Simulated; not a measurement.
**Notes on RbYSe2**

```
Y Rb Se
1.0
     4.11738    0.00000    0.00000
    -2.05869    3.56575    0.00000
    -2.05869    1.18858    7.74618
Y Rb Se
1 1 2
Cartesian
  0.0000 2.3772 3.8731
  0.0000 0.0000 0.0000
  -2.0587 3.5658 5.3658
  2.0587 1.1886 2.3804
```

Method: r2SCAN, no spin polarisation; PAW, plane waves to 500 eV, 7×7×7 Γ-centred mesh, fermi-dirac occupations (width 0.1 eV), atoms fixed.

Question: What does the stress say?

Answer: The pressure is 4.7 GPa (compression positive), so with the atoms held at these fractions the cell would first expand.

Question: What is the character of the valence top and the conduction bottom?

Answer: Within 0.7 eV of the edges, the states project mainly on Se p (94 %) below the gap and on Y d (72 %) above it.

Question: How is the charge shared?

Answer: Bader charges in e: Rb +0.78, Y +1.95, Se -1.37. In the mean Y gives up most and Se takes most.

Question: Is there a gap, and of what kind?

Answer: The gap is 2.27 eV, indirect (the least direct gap found is 3.08 eV). A semilocal functional usually gives too small a gap.

Origin: a known structure type with other elements, at an estimated volume, so it need not be a known compound.

Time and hardware: the run behind this (4 atoms in its input) needed 47 s of wall time on one thread of Intel Xeon Platinum 8488C (Sapphire Rapids). Launch command: `dft run input.yaml --threads 1 --pin off --max-ram 2560MiB --backend cpu --events-out ev --progress --plain --runs-dir out`. The host was shared, and the program was a development build.
